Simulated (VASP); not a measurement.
# Settings for CH₃F: relaxation of the atoms

CH₃F, molecule in box, 5 atoms in the cell. PBE, relaxation of the atoms; PAW potentials C, F, H (PBE set). VASP 6.6.1.

Wanted: energy within 1 meV/atom; two shortest distances of each atom within 0.01 Å.

POSCAR:
```
H3CF
1.0
   12.0000000000      0.0000000000      0.0000000000
    0.0000000000     11.0000000000      0.0000000000
    0.0000000000      0.0000000000     11.0000000000
C F H
1 1 3
Direct
    0.4937820000      0.5034500000      0.4944210000
    0.5796630000      0.4363960000      0.4791150000
    0.4163530000      0.4419540000      0.4886540000
    0.4889760000      0.5678270000      0.4248920000
    0.4901100000      0.5404860000      0.5786580000
```

The series start from Force threshold EDIFFG (eV/Å): -0.02; Electronic threshold EDIFF (eV): 1e-6; Relaxation method: conjugate gradient, POTIM 0.5; Mixing and least electronic steps: default. Each series keeps the choices made before it, and each single choice may use up half of a tolerance.

## Force threshold EDIFFG (eV/Å)

| Force threshold EDIFFG (eV/Å) | Energy less reference (meV/atom) | Two shortest distances of each atom, largest deviation (Å) |
|---|---|---|
| -0.1 | 0.2 | 0.001 |
| -0.05 | 0.2 | 0.001 |
| -0.03 | 0.1 | 0.001 |
| -0.02 | 0.1 | 0.001 |
| -0.01 | 0.1 | 0.001 |
| -0.005 | 0.0 | 0.001 |
| -0.002 (reference) | 0.0 | 0.000 |

Chosen: -0.1, the loosest value from which every tighter one stays within half of the tolerance.

## Electronic threshold EDIFF (eV)

| Electronic threshold EDIFF (eV) | Energy less reference (meV/atom) | Two shortest distances of each atom, largest deviation (Å) |
|---|---|---|
| 0.001 | 0.0 | 0.001 |
| 0.0001 | 0.0 | 0.001 |
| 1e-5 | 0.0 | 0.000 |
| 1e-6 | 0.0 | 0.000 |
| 1e-7 (reference) | 0.0 | 0.000 |

Chosen: 0.001.

## Relaxation method

| Relaxation method | Energy less reference (meV/atom) | Two shortest distances of each atom, largest deviation (Å) |
|---|---|---|
| conjugate gradient, POTIM 0.5 | 0.0 | 0.000 |
| conjugate gradient, POTIM 0.2 | 0.0 | 0.001 |
| conjugate gradient, POTIM 1.0 | 0.0 | 0.001 |
| quasi-Newton, POTIM 0.5 | 0.0 | 0.001 |
| quasi-Newton, POTIM 0.3, 10 steps kept | 0.0 | 0.001 |
| quasi-Newton, POTIM 0.5, at least 5 electronic steps | 0.0 | 0.001 |
| damped dynamics, POTIM 0.2, SMASS 0.4 | 0.0 | 0.001 |
| damped dynamics, POTIM 0.4, SMASS 0.8 | no result | no result |
| velocity quench, POTIM 0.1 | 0.0 | 0.002 |

Chosen: conjugate gradient, POTIM 0.2; it ran faster than the first row here, though the host's load varied.

## Mixing and least electronic steps

| Mixing and least electronic steps | Energy less reference (meV/atom) | Two shortest distances of each atom, largest deviation (Å) | SCF iterations | Time (s) |
|---|---|---|---|---|
| default | 0.0 | 0.000 | 37 | 12 |
| MAXMIX 40 | 0.0 | 0.001 | 38 | 10 |
| NELMIN 4 | 0.0 | 0.001 | 54 | 14 |
| NELMIN 4, MAXMIX 40 | 0.0 | 0.001 | 50 | 12 |
| ALGO Fast | 0.0 | 0.003 | 40 | 11 |

Chosen: default; no other choice that stays within half of the tolerance saves 30 % of the time.

## All choices together

| Input | Energy less reference (meV/atom) | Two shortest distances of each atom, largest deviation (Å) | Time (s) |
|---|---|---|---|
| program defaults (naive) | 0.2 | 0.001 | 20 |
| chosen settings | 0.2 | 0.002 | 12 |
| reference settings throughout | 0.0 | 0.000 | 131 |

The tolerance is met.

## The input

INCAR:
```
SYSTEM = H3CF
ALGO     = Normal         ! electronic algorithm
EDIFF    = 0.001          ! SCF threshold, eV
EDIFFG   = -0.1           ! ionic threshold
ENCUT    = 400            ! plane-wave cutoff, eV
IBRION   = 2              ! ionic algorithm
ISIF     = 2              ! what is computed and relaxed
ISMEAR   = 0              ! smearing method
ISYM     = 0            
KPAR     = 1            
LASPH    = .True.         ! aspherical terms in the spheres
LCHARG   = .False.        ! write CHGCAR
LREAL    = .False.        ! projectors in reciprocal space
LWAVE    = .False.        ! write WAVECAR
NELM     = 100            ! most SCF steps
NSW      = 150            ! ionic steps
POTIM    = 0.2            ! step
PREC     = Normal         ! precision mode
SIGMA    = 0.01           ! smearing width, eV
```

KPOINTS:
```
k-points
0
Gamma
  1 1 1
```

Commands:
```
cat potpaw_PBE.64/C/POTCAR potpaw_PBE.64/F/POTCAR potpaw_PBE.64/H/POTCAR > POTCAR
mpirun -np 4 vasp_gam > vasp.out
```

The naive input happens to agree within the tolerance here, in 20 s.

The chosen input took VASP 6.6.1 12 s on 4 cores (Intel Xeon 6975P-C (Granite Rapids)), a shared host.

## An input that fails: no relaxation method typed, so the run becomes molecular dynamics without a time step

VASP's message: Fatal error! IBRION=0, but no entry for POTIM on file INCAR. MUST be specified!.

Changes against the starting input:
```
- IBRION = 2
- POTIM = 0.5
```
